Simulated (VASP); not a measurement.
# AlN: nudged elastic band

AlN, P6_3mc (no. 186), 4 atoms in the cell. PBE, nudged elastic band; PAW potentials Al, N (PBE set).

Path: polar cell switched through its nonpolar parent at fixed lattice; Moving images: 7.

## Input

INCAR.step1:
```
PREC = Normal
ENCUT = 500
EDIFF = 1E-6
ISMEAR = 0
SIGMA = 0.05
LREAL = False
LASPH = True
NELM = 100
ALGO = Normal
LWAVE = False
LCHARG = False
IBRION = 2
NSW = 100
ISIF = 2
EDIFFG = -0.02
POTIM = 0.5
KPAR = 3
```

INCAR.step3, as INCAR.step1 but for:
```
- IBRION = 2
- ISIF = 2
- POTIM = 0.5
- KPAR = 3
+ IBRION = 1
+ POTIM = 0.3
+ SPRING = -5
+ IMAGES = 7
```

KPOINTS:
```
k-points
0
Gamma
  7 7 4
```

00/POSCAR:
```
AlN
1.0
    3.1130000000      0.0000000000      0.0000000000
   -1.5565000000      2.6959370820      0.0000000000
    0.0000000000      0.0000000000      4.9810000000
Al N
2 2
Direct
    0.6666666667      0.3333333333      0.4990041672
    0.3333333333      0.6666666667      0.9990041672
    0.6666666667      0.3333333333      0.8809958328
    0.3333333333      0.6666666667      0.3809958328
```

01/POSCAR:
```
AlN
1.0
    3.1130000000      0.0000000000      0.0000000000
   -1.5565000000      2.6959370820      0.0000000000
    0.0000000000      0.0000000000      4.9810000000
Al N
2 2
Direct
    0.6666666667      0.3333333333      0.4842531255
    0.3333333333      0.6666666667      0.9842531255
    0.6666666667      0.3333333333      0.8957468745
    0.3333333333      0.6666666667      0.3957468745
```

02/POSCAR:
```
AlN
1.0
    3.1130000000      0.0000000000      0.0000000000
   -1.5565000000      2.6959370820      0.0000000000
    0.0000000000      0.0000000000      4.9810000000
Al N
2 2
Direct
    0.6666666667      0.3333333333      0.4695020838
    0.3333333333      0.6666666667      0.9695020838
    0.6666666667      0.3333333333      0.9104979162
    0.3333333333      0.6666666667      0.4104979162
```

03/POSCAR:
```
AlN
1.0
    3.1130000000      0.0000000000      0.0000000000
   -1.5565000000      2.6959370820      0.0000000000
    0.0000000000      0.0000000000      4.9810000000
Al N
2 2
Direct
    0.6666666667      0.3333333333      0.4547510421
    0.3333333333      0.6666666667      0.9547510421
    0.6666666667      0.3333333333      0.9252489579
    0.3333333333      0.6666666667      0.4252489579
```

04/POSCAR:
```
AlN
1.0
    3.1130000000      0.0000000000      0.0000000000
   -1.5565000000      2.6959370820      0.0000000000
    0.0000000000      0.0000000000      4.9810000000
Al N
2 2
Direct
    0.6666666667      0.3333333333      0.4400000004
    0.3333333333      0.6666666667      0.9400000004
    0.6666666667      0.3333333333      0.9399999996
    0.3333333333      0.6666666667      0.4399999996
```

05/POSCAR:
```
AlN
1.0
    3.1130000000      0.0000000000      0.0000000000
   -1.5565000000      2.6959370820      0.0000000000
    0.0000000000      0.0000000000      4.9810000000
Al N
2 2
Direct
    0.6666666667      0.3333333333      0.4252489588
    0.3333333333      0.6666666667      0.9252489588
    0.6666666667      0.3333333333      0.9547510412
    0.3333333333      0.6666666667      0.4547510412
```

06/POSCAR:
```
AlN
1.0
    3.1130000000      0.0000000000      0.0000000000
   -1.5565000000      2.6959370820      0.0000000000
    0.0000000000      0.0000000000      4.9810000000
Al N
2 2
Direct
    0.6666666667      0.3333333333      0.4104979171
    0.3333333333      0.6666666667      0.9104979171
    0.6666666667      0.3333333333      0.9695020829
    0.3333333333      0.6666666667      0.4695020829
```

07/POSCAR:
```
AlN
1.0
    3.1130000000      0.0000000000      0.0000000000
   -1.5565000000      2.6959370820      0.0000000000
    0.0000000000      0.0000000000      4.9810000000
Al N
2 2
Direct
    0.6666666667      0.3333333333      0.3957468754
    0.3333333333      0.6666666667      0.8957468754
    0.6666666667      0.3333333333      0.9842531246
    0.3333333333      0.6666666667      0.4842531246
```

08/POSCAR:
```
AlN
1.0
    3.1130000000      0.0000000000      0.0000000000
   -1.5565000000      2.6959370820      0.0000000000
    0.0000000000      0.0000000000      4.9810000000
Al N
2 2
Direct
    0.6666666667      0.3333333333      0.3809958337
    0.3333333333      0.6666666667      0.8809958337
    0.6666666667      0.3333333333      0.9990041663
    0.3333333333      0.6666666667      0.4990041663
```

POSCAR.step1:
```
AlN
1.0
    3.1130000000      0.0000000000      0.0000000000
   -1.5565000000      2.6959370820      0.0000000000
    0.0000000000      0.0000000000      4.9810000000
Al N
2 2
Direct
    0.6666666667      0.3333333333      0.5000000000
    0.3333333333      0.6666666667      0.0000000000
    0.6666666667      0.3333333333      0.8800000000
    0.3333333333      0.6666666667      0.3800000000
```

POSCAR.step2:
```
AlN
1.0
    3.1130000000      0.0000000000      0.0000000000
   -1.5565000000      2.6959370820      0.0000000000
    0.0000000000      0.0000000000      4.9810000000
Al N
2 2
Direct
    0.6666666669      0.3333333331      0.5000000000
    0.3333333335      0.6666666665      0.0000000000
    0.6666666669      0.3333333331      1.1200000000
    0.3333333335      0.6666666665      0.6200000000
```

Commands (each step's output is kept before the next begins):
```
cat potpaw_PBE.64/Al/POTCAR potpaw_PBE.64/N/POTCAR > POTCAR
cp INCAR.step1 INCAR
cp POSCAR.step1 POSCAR
mpirun -np 3 vasp_std > vasp.out
cp POSCAR.step2 POSCAR
mpirun -np 3 vasp_std > vasp.out
# 00 and 08 hold the relaxed ends; the images between are interpolated (pair-distance (IDPP))
cp INCAR.step3 INCAR
mpirun -np 7 vasp_std > vasp.out
```

## Result

- Barrier (eV): 1.053
- Barrier of the reverse step (eV): 1.053
- Energy of the second end over the first (eV): 0.000
- Top of the path (share of its length): 0.50
- Length of the path (Å): 1.18
- Steps of the band: 1
- Ionic steps, all stages: 7
- Electronic steps, all stages: 137

Energy along the relaxed band:

| Image | Distance along the path (Å) | Energy above the first end (eV) | Slope along the path (eV/Å) | Largest force across the path (eV/Å) |
|---|---|---|---|---|
| 0 | 0.000 | 0.000 | relaxed end |  |
| 1 | 0.147 | 0.204 | 2.364 | 0.000 |
| 2 | 0.294 | 0.595 | 2.677 | 0.000 |
| 3 | 0.441 | 0.926 | 1.673 | 0.000 |
| 4 | 0.588 | 1.053 | -0.000 | 0.000 |
| 5 | 0.735 | 0.926 | -1.672 | 0.000 |
| 6 | 0.882 | 0.595 | -2.677 | 0.000 |
| 7 | 1.029 | 0.204 | -2.364 | 0.000 |
| 8 | 1.176 | 0.000 | relaxed end |  |

The two ends have the same energy within 0.01 eV.

Limits: the first guess already met the force threshold, so the band hardly moved; runs with more images used more cores.

VASP 6.6.1 took 17 s on 7 cores (AMD EPYC 7R13 (Zen 3)), a shared host.
